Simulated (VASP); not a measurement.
KFeO2:

```
K Fe O
1.0
     2.37513   -3.02057    0.00000
     2.37513    3.02057    0.00000
     0.00000    0.00000    5.33361
K Fe O
1 1 2
Direct
  0.50000 0.50000 0.00000
  0.50000 0.50000 0.50000
  0.11182 0.88818 0.00000
  0.88818 0.11182 0.00000
```

The cell was built by a generator and needn't be a form met in nature.

* Program: VASP 6.6.1
* Task: relaxation of cell and atoms
* Functional: PBE
* Potentials or basis: VASP PAW PBE potentials, release 64 (K_sv, Fe, O)
* Cutoff: 520 eV
* k mesh: 4 × 4 × 3
* Occupations: gaussian, width 0.15 eV
* Spin: collinear spin, ferromagnetic start
* Starting moments: [0.0, 3.0, 0.0, 0.0] μB

At the start: pressure 8.1 GPa; volume 19.13 Å³/atom.

Task: Where does the relaxation end?

Result: Over 17 steps the energy falls by 217.6 meV/atom and the volume is 25.68 Å³/atom (+34.2 %); space group Cmmm (No. 65, to 0.05 Å); moment 4.86 μB per cell.

The path:
| step | energy change (eV) | largest force (eV/Å) | pressure (GPa) | volume (Å³) |
| --- | --- | --- | --- | --- |
| 1 | 0.0000 | 0.1622 | 8.15 | 76.53 |
| 2 | -0.5313 | 1.3611 | 3.01 | 87.79 |
| 3 | -0.6551 | 1.7611 | 1.20 | 93.60 |
| 4 | -0.7207 | 2.3832 | -2.08 | 105.95 |
| 5 | -0.7539 | 2.0847 | -0.77 | 112.87 |
| 6 | -0.8205 | 0.2997 | -1.50 | 109.95 |
| 7 | -0.8453 | 0.0373 | -0.17 | 107.44 |
| 8 | -0.8475 | 0.0495 | -0.56 | 107.12 |
| 9 | -0.8516 | 0.1766 | -1.02 | 106.48 |
| 10 | -0.8571 | 0.3622 | -0.79 | 105.21 |
| 11 | -0.8576 | 0.5960 | 1.48 | 102.69 |
| 12 | -0.8591 | 0.4542 | 0.59 | 103.93 |
| 13 | -0.8589 | 0.4366 | 0.24 | 104.22 |
| 14 | -0.8647 | 0.4176 | 0.24 | 103.09 |
| 15 | -0.8653 | 0.2009 | 0.04 | 103.37 |
| 16 | -0.8696 | 0.0979 | 0.42 | 102.90 |
| 17 | -0.8704 | 0.0253 | 0.15 | 102.74 |

Final structure:
```
K Fe O
1.0
     2.55013   -3.16240    0.00000
     2.55013    3.16240    0.00000
     0.00000    0.00000    6.36968
K Fe O
1 1 2
Cartesian
  2.5501 0.0000 0.0000
  2.5501 0.0000 3.1848
  2.5501 2.4993 0.0000
  2.5501 -2.4993 0.0000
```

Caveat: the k mesh is coarse (spacing up to 0.42 Å⁻¹), so the values aren't converged; the volume moved by over 15 % at a fixed basis, so the end points are rough; a cell with one magnetic atom can't hold antiferromagnetic order, which such compounds often take.

Cost: the PBE cell relaxation behind this (4 atoms in its input) needed 6.1 min on one MPI rank of Intel Xeon Platinum 8259CL (Skylake/Cascade Lake). The command was `mpirun -np 1 vasp_std > vasp.out`. The host was shared with other jobs, which can slow a run.
